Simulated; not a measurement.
All numbers below come from DFT PBE, scalar-relativistic, plane waves, PAW. Settings: cutoff 420 eV, Γ-centred meshes spaced at most about 0.3 Å⁻¹, and about 0.25 Å⁻¹ or finer for metals (2π included), Gaussian smearing. No spin polarisation.

Temperature and zero-point effects are left out.

Task: Order these relaxed structures of LaO4 by energy, lowest first, with the energy over the lowest of them.
A.

```xyz
5
Lattice="-2.1989 2.1989 3.1001 2.1989 -2.1989 3.1001 2.1989 2.1989 -3.1001" Properties=species:S:1:pos:R:3 pbc="T T T"
La    0.0000    0.0000    0.0000
O     0.0000    2.1989    1.5500
O     2.1989    0.0000    1.5500
O     0.0000    0.0000    2.4900
O     0.0000    0.0000    3.7102
```

B.

```xyz
5
Lattice="-3.1973 3.1973 1.6642 3.1973 -3.1973 1.6642 3.1973 3.1973 -1.6642" Properties=species:S:1:pos:R:3 pbc="T T T"
La    0.0000    0.0000    0.0000
O     1.4837    1.9114    0.0000
O     4.4831    1.4837    0.0000
O     1.7135    1.2859    1.6642
O    -1.2859    1.7135    1.6641
```

C.

```xyz
5
Lattice="4.0763 0.0000 0.0000 0.0000 4.0763 0.0000 0.0000 0.0000 6.6507" Properties=species:S:1:pos:R:3 pbc="T T T"
La    2.0382    2.0382    0.0000
O     2.0382    2.0382    2.7160
O     2.0382    2.0382    3.9347
O     0.0000    2.0382    5.6567
O     2.0382    0.0000    0.9940
```

D.

```xyz
5
Lattice="4.2267 0.0000 0.0000 -2.1133 3.6604 0.0000 0.0000 0.0000 3.8440" Properties=species:S:1:pos:R:3 pbc="T T T"
La    0.0000    0.0000    1.9220
O     0.0000    2.4403    0.6981
O     0.0000    2.4403    3.1458
O     2.1133    1.2201    3.1458
O     2.1133    1.2201    0.6981
```

Result: D (0 meV/atom), A (99 meV/atom), C (159 meV/atom), B (176 meV/atom). Forms: D P6/mmm; A I4/mmm; C P-4m2; B I4/m. Counting O atoms around La (those within 1.25 times the shortest such distance or 1.15 times the sum of covalent radii; a plus sign parts nearer from farther groups): D has La 12; A has La 10; C has La 4+2; B has La 4+8. D holds O–O pairs (shortest 1.40 Å, as in peroxide); A holds O–O pairs (shortest 1.22 Å, as in O₂); C holds O–O pairs (shortest 1.22 Å, as in O₂) (bonds between like non-metal atoms; other contacts aren't counted). All come from invented guesses.

For metals, differences of a few meV/atom aren't resolved. In P6/mmm, I4/mmm, P-4m2, I4/m an odd number of electrons in the primitive cell allows no gap without spin; a larger cell or a magnetic state could open one. A magnetic state wasn't ruled out in cells without spin, among them P6/mmm, I4/mmm, P-4m2, I4/m. Cells relaxed within their symmetry can be saddle points. Some candidate types were left out of the draw beforehand, so a known form may be missing.
